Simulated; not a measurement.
Method: DFT PBE, scalar-relativistic, plane waves, PAW. Settings: cutoff 420 eV, Γ-centred meshes spaced at most about 0.3 Å⁻¹, and about 0.25 Å⁻¹ or finer for metals (2π included), Gaussian smearing. No spin polarisation.

These are static total energies at zero pressure.

Two relaxed structures of NiGe₆Pd:

A.

```yaml
crystal:
  lattice:
    - [7.88825, 0.00000, 0.00000]
    - [-3.94413, 6.83143, 0.00000]
    - [0.00000, 0.00000, 2.81000]
  atoms:
    - { symbol: Ni, position: [0.66667, 0.33333, 0.50000] }
    - { symbol: Ge, position: [0.81391, 0.18609, 0.00000] }
    - { symbol: Ge, position: [0.81391, 0.62783, 0.00000] }
    - { symbol: Ge, position: [0.37217, 0.18609, 0.00000] }
    - { symbol: Ge, position: [0.17260, 0.82740, 0.50000] }
    - { symbol: Ge, position: [0.17260, 0.34519, 0.50000] }
    - { symbol: Ge, position: [0.65481, 0.82740, 0.50000] }
    - { symbol: Pd, position: [0.33333, 0.66667, 0.00000] }
```

B.

```yaml
crystal:
  lattice:
    - [4.21305, 0.00000, 0.00000]
    - [0.00000, 4.21305, 0.00000]
    - [0.00000, 0.00000, 7.66080]
  atoms:
    - { symbol: Ni, position: [0.00000, 0.00000, 0.00000] }
    - { symbol: Ge, position: [0.00000, 0.50000, 0.75908] }
    - { symbol: Ge, position: [0.50000, 0.00000, 0.75908] }
    - { symbol: Ge, position: [0.00000, 0.00000, 0.50000] }
    - { symbol: Ge, position: [0.50000, 0.50000, 0.00000] }
    - { symbol: Ge, position: [0.00000, 0.50000, 0.24092] }
    - { symbol: Ge, position: [0.50000, 0.00000, 0.24092] }
    - { symbol: Pd, position: [0.50000, 0.50000, 0.50000] }
```

Question: Which is lower in energy, and by how much?

Answer: A is lower, by 123 meV/atom. A has space group P-6m2 (No. 187), 18.9 Å³/atom and no gap on its mesh; B has space group P4/mmm (No. 123), 17.0 Å³/atom and no gap. Counting Ge atoms around Ni and Pd (those within 1.25 times the shortest such distance or 1.15 times the sum of covalent radii), A has Ni 6, Pd 6 and B has Ni 12, Pd 12. The lower one is the more open, so pressure narrows the difference. In A, around Ni lie 6 Ge at 2.45 Å and 2 Ni at 2.81 Å; around Ge on its first site lie 2 Ni at 2.45 Å and 6 Ge at 2.81–2.83 Å; Pd is surrounded by 6 Ge at 2.61 Å and 2 Pd at 2.81 Å; 1 more site not described. In B, Ni is surrounded by 8 Ge at 2.80 Å and 4 Ge at 2.98 Å; Ge on a site of symmetry 2mm is surrounded by 2 Ni at 2.80 Å, 8 Ge at 2.80–2.98 Å and 2 Pd at 2.89 Å; around Pd lie 12 Ge at 2.89–2.98 Å; 2 more sites not described. Both come from invented guesses.

A magnetic state wasn't ruled out in cells without spin, among them P-6m2, P4/mmm. Cells relaxed within their symmetry can be saddle points.

The 123 meV/atom preference for A suggests that a few short metal–germanium bonds are worth more here than many long ones. Going from B to A halves the number of Ge neighbours around each transition metal, but the shortest Ni–Ge contact contracts from 2.80 to 2.45 Å and the shortest Pd–Ge contact from 2.89 to 2.61 Å. This should strengthen the overlap between metal d and Ge p states. In B, the close-packed arrangement is probably held open by the Ge atoms, leaving Ni in particular in a cage too large for it. Direct metal–metal bonding is a less likely driving force: the Ni–Ni contacts in A are stretched relative to elemental nickel, and although the Pd–Pd contacts are near the metallic distance, the nearly filled d shells limit what they can add. The ranking doesn't establish A as a stable compound, since the competing phases are absent; at such a high Ge content, separation into monogermanides and elemental germanium is the obvious competitor.
